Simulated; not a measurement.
# MgTe: the cost of one run

Program: an electronic-structure code. Level of theory: DFT PBE, scalar-relativistic, plane waves, PAW. These are calculated values, not measurements.

1 further run of the same task is left out (it didn't finish).

**1. The structure to begin with**

The structure is cubic, space group Fm-3m (No. 225). The conventional cell has a = 5.976 Å, b = 5.976 Å, c = 5.976 Å, α = 90.00°, β = 90.00°, γ = 90.00°. Around Mg (site symmetry m-3m) lie 6 Te at 2.99 Å. Te (site symmetry m-3m) is surrounded by 6 Mg at 2.99 Å.

Structure file:

```cif
data_structure
_symmetry_space_group_name_H-M 'Fm-3m'
_symmetry_Int_Tables_number 225
_cell_length_a 5.9762
_cell_length_b 5.9762
_cell_length_c 5.9762
_cell_angle_alpha 90.000
_cell_angle_beta 90.000
_cell_angle_gamma 90.000
_cell_volume 213.44
loop_
_atom_site_label
_atom_site_type_symbol
_atom_site_symmetry_multiplicity
_atom_site_Wyckoff_symbol
_atom_site_fract_x
_atom_site_fract_y
_atom_site_fract_z
_atom_site_occupancy
Mg1 Mg 4 b 0.00000 0.00000 0.50000 1
Te1 Te 4 a 0.00000 0.00000 0.00000 1
```

It is the end of an earlier relaxation with the same method, from a generated guess; it is a trial structure. At a tolerance of 0.02 Å it has space group Fm-3m (No. 225); it has 26.68 Å³/atom, an uncorrected energy of -0.82 eV/atom over the elements and, on its mesh, gap 0.44 eV.

**2. Point at V/V0 = 0.97**

File input.yaml:

```yaml
crystal:
  lattice:
    - [-2.0915970287, 2.0915970287, 2.9577517049]
    - [2.0915970287, -2.0915970287, 2.9577517049]
    - [2.0915970287, 2.0915970287, -2.9577517049]
  atoms:
    - { symbol: Mg, position: [0.5, 0.5, 0.0] }
    - { symbol: Te, position: [0.0, 0.0, 0.0] }
basis:
  ecutwfc: 420
kpoints:
  mp_grid: { grid: [12, 12, 12] }
hamiltonian:
  xc: pbe
scf:
  occupations: { method: gaussian, width: 0.02 }
output:
  forces: true
  stress: true
  eigenvalues: true
relax:
  adjacent_minimum: "off"
  f_tol: 0.01
  max_steps: 30
  cell: { stress_tol: 0.1, fix: [volume] }
```

The run is started by

```
$ dft run input.yaml --threads 1 --pin off --max-ram 2560MiB --backend cpu --events-out ev --progress --plain --runs-dir out
```

Q: Estimate wall time and peak memory on 1 thread of Arm Neoverse V2, shared host.

About 12 s, with a peak of 0.42 GiB.
